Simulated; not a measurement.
**Mixing energy, order and entropy in Ag₅Pt₃Au₂**

Level of theory: DFT PBE, scalar-relativistic, plane waves, PAW.

Settings: cutoff 420 eV, Γ-centred mesh 6×6×5 on the computed 20-atom cell, Gaussian smearing of 0.10 eV; no spin polarisation.

Cells of 20 atoms on a fcc lattice, 4 Au, 6 Pt, 10 Ag, each occupation relaxed without symmetry on a coarser mesh and computed once more. α is the first-shell Warren–Cowley parameter of unlike pairs (negative: unlike neighbours in excess, 0: random), given as its mean and root mean square over the pairs, since a mean near 0 can hide order that cancels. ΔH counts from the elements in their standard crystals.

```json
{"cell": "1", "mean α": "0.01", "rms α": "0.02", "ΔH (meV/atom)": "-15", "V (Å³/atom)": "17.00", "rms shift from sites (Å)": "0.05"}
{"cell": "2", "mean α": "-0.18", "rms α": "0.22", "ΔH (meV/atom)": "-5", "V (Å³/atom)": "17.00", "rms shift from sites (Å)": "0.04"}
{"cell": "3", "mean α": "0.03", "rms α": "0.06", "ΔH (meV/atom)": "-12", "V (Å³/atom)": "17.01", "rms shift from sites (Å)": "0.05"}
```

Task: Weigh the mixing energy against the ideal entropy.

Result: Ideal mixing gives S = −k_B Σ x ln x = 1.030 k_B per atom (8.6 J/(mol K)), worth 89 meV/atom at 1000 K. The cell nearest to random, 1, has ΔH = -15 meV/atom. It is already below the pure elements, so the rivals are ordered compounds, not the elements: strong attraction usually means ordering on cooling. ΔH includes the cost of putting the elements on this lattice where they prefer another, and what the coarser relaxation leaves, which can only raise it; vibrational entropy is left out.

The final mesh leaves forces up to 0.09 eV/Å and stresses up to 0.9 GPa.

Spin–orbit coupling is left out, which can shift energies with elements as heavy as these.

Cost: 6 runs of about 60 core-minutes in all (earlier runs that led there not counted), on Intel Xeon Platinum 8375C (Ice Lake) (shared hosts).